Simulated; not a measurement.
**RbVF$_{3}$, a strained cell with displaced atoms**

```
Rb F V
1.0
     4.14021   -0.14668    0.05527
    -0.14668    4.15787    0.02001
     0.05527    0.02001    4.33245
Rb F V
1 3 1
Direct
  0.03063 0.02528 0.99917
  0.49347 0.49019 0.03749
  0.97720 0.45927 0.56732
  0.56897 0.98543 0.46488
  0.45771 0.49445 0.53431
```

Single point with r2SCAN, spin-orbit coupling. Cutoff 500 eV, PAW datasets, 4×4×4 Γ-centred k mesh, fermi-dirac filling (width 0.1 eV).

Magnetic state (reached from a saved solution, and it need not be the lowest): V5 along (0.01, 0.00, 1.00).

**Question.** Is the cell too large or too small?

**Answer.** The pressure is -0.3 GPa (compression positive), so with the atoms held at these fractions the cell is close to zero pressure; the forces are large, so a full relaxation may end otherwise. The principal stresses -3.7, -2.3, 5.2 GPa differ, so its shape would change too.

**Question.** Which atom feels the largest force, and which way?

**Answer.** The largest is on V5: 2.24 eV/Å, components (2.17, -0.27, -0.47). It makes 167° with the line to a nearest neighbour, F3 at 1.99 Å, pointing away from it.

**Question.** What is the character of the valence top and the conduction bottom?

**Answer.** Within 0.7 eV of the edges, the states project mainly on V d (92 %) below the gap and on V d (85 %) above it.

**Question.** Is it stable against the elements?

**Answer.** -2.95 eV an atom against the elements' usual phases (free molecules for gases, crystals otherwise, with no correction for O₂ or N₂), so it is bound against them; other compounds may still compete. Relaxing would lower it.

**Question.** Give the spin moments.

**Answer.** V5 2.76 μB of spin moment in Bader basins; net size 3.00 μB a cell.

**Question.** Which element gives electrons and which takes them?

**Answer.** Bader charges in e: Rb +0.89, V +1.60, F -0.83. In the mean V gives up most and F takes most.

**Question.** Metal or insulator? Give the gap.

**Answer.** The gap is 1.88 eV, indirect (the least direct gap found is 2.11 eV).

Origin: a strained cell with displaced atoms, so it need not be a known compound. Caveats: atoms or cell far from equilibrium.

Time and hardware: the run behind this (5 atoms in its input) took 72 s of wall time on 2 threads (processor not recorded). The program was a development build.
